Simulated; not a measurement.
**Structures of ReBi3: which is lowest?**

Plane-wave DFT with scalar-relativistic PAW potentials, cutoff 420 eV, Γ-centred meshes chosen by cell and gap, Gaussian smearing with energies taken to zero width. Every cell was relaxed (cell and atoms) in a run of its own, within the symmetry of its start. Functional: PBE.

Relaxed structures (starts from databases or built by putting these elements on another compound's sites):
A. Pm-3n, 8 atoms in the computed cell, a = 5.902 Å; sites (symmetry × multiplicity) Re m-3. × 2, Bi -4m.2 × 6; start: built
B. Pm-3m, 4 atoms in the computed cell, a = 4.691 Å; sites (symmetry × multiplicity) Re m-3m × 1, Bi 4/mm.m × 3; start: built

Rank them by energy. Could pressure change the order?

```tsv
structure	group	E − E(lowest) (meV/atom)	V (Å³/atom)	gap on mesh (eV)
A	Pm-3n	0.0	25.70	0.00
B	Pm-3m	126	25.81	0.00
```

A is lowest, 126 meV/atom under B. The lowest is also the densest of these, so pressure wouldn't bring one of the others in at first order. Other structures may lie lower than all of these, and vibrations aren't counted.

Spin-orbit coupling is left out, which matters for the bands of heavy elements. For Tl, Pb and Bi spin-orbit coupling shifts energies too.

Of two timed runs behind this (PBE cell relaxation; inputs of 4 to 8 atoms), the shorter took 54 s of wall time and the longer 92 s, on one thread of Arm Neoverse V1. Launch command: `dft run input.yaml --threads 1 --pin off --max-ram 2560MiB --backend cpu --events-out ev --progress --plain --runs-dir out`. The hosts were shared, and the program was a development build.
